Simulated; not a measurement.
# Lu4Pd3: reading a single point

```yaml
crystal:
  lattice:
    - [3.47684, 0.01644, -3.46956]
    - [-0.00059, 6.93484, -0.03348]
    - [3.46882, -0.01703, 3.46154]
  atoms:
    - { symbol: Pd, position: [0.06399, 0.27801, 0.51684] }
    - { symbol: Pd, position: [0.99406, 0.77223, 0.48434] }
    - { symbol: Pd, position: [0.53658, 0.27409, 0.04180] }
    - { symbol: Lu, position: [0.99422, 0.98757, 0.97665] }
    - { symbol: Lu, position: [0.00137, 0.49336, 0.03108] }
    - { symbol: Lu, position: [0.48409, 0.01914, 0.50694] }
    - { symbol: Lu, position: [0.53419, 0.50087, 0.45792] }
```

Single point with PBEsol, with U_eff = 3.46 eV on Pd d (atomic projectors), collinear spin. Cutoff 420 eV, PAW datasets, 4×3×4 (shifted by 0.5, 0.5, 0 steps) k mesh, fermi-dirac filling (width 0.0189 eV).

The state carries no moments; the state need not be the lowest.

Task: Is there a gap?

Result: It is a metal, with about 6 states/eV a cell as the mean within 0.25 eV of the Fermi level, mostly Lu d (73 %).

Task: How is the charge shared?

Result: Bader charges in e: Lu +1.31 to +1.36, Pd -2.07 to -1.49. In the mean Lu gives up most and Pd takes most.

Task: Which atom feels the largest force, and which way?

Result: The largest is on Lu7: 2.38 eV/Å, components (1.25, 1.01, 1.76). It makes 165° with the line to a nearest neighbour, Pd3 at 2.57 Å, pointing away from it.

Task: What does the stress say?

Result: The pressure is -3.3 GPa (compression positive), so with the atoms held at these fractions the cell would first shrink; the forces are large, so a full relaxation may end otherwise. The principal stresses -4.5, -3.4, -2.1 GPa differ, so its shape would change too.

Task: What do density and ELF say about some of the short contacts?

Result: Pd–Lu at 2.57 Å: least valence density 0.42 e/Å³ and ELF 0.17 there. Lu–Lu at 3.10 Å: least valence density 0.14 e/Å³ and ELF 0.10 there. These are pseudo-fields; inside the PAW spheres they differ from the all-electron ones.

Origin: a cell with a point defect, so it need not be a known compound. Caveats: the k mesh is coarse if the cell is a metal; atoms or cell far from equilibrium.

Time and hardware: the run behind this (7 atoms in its input) needed 5.5 min of wall time on one thread (processor not recorded). The program was a development build.
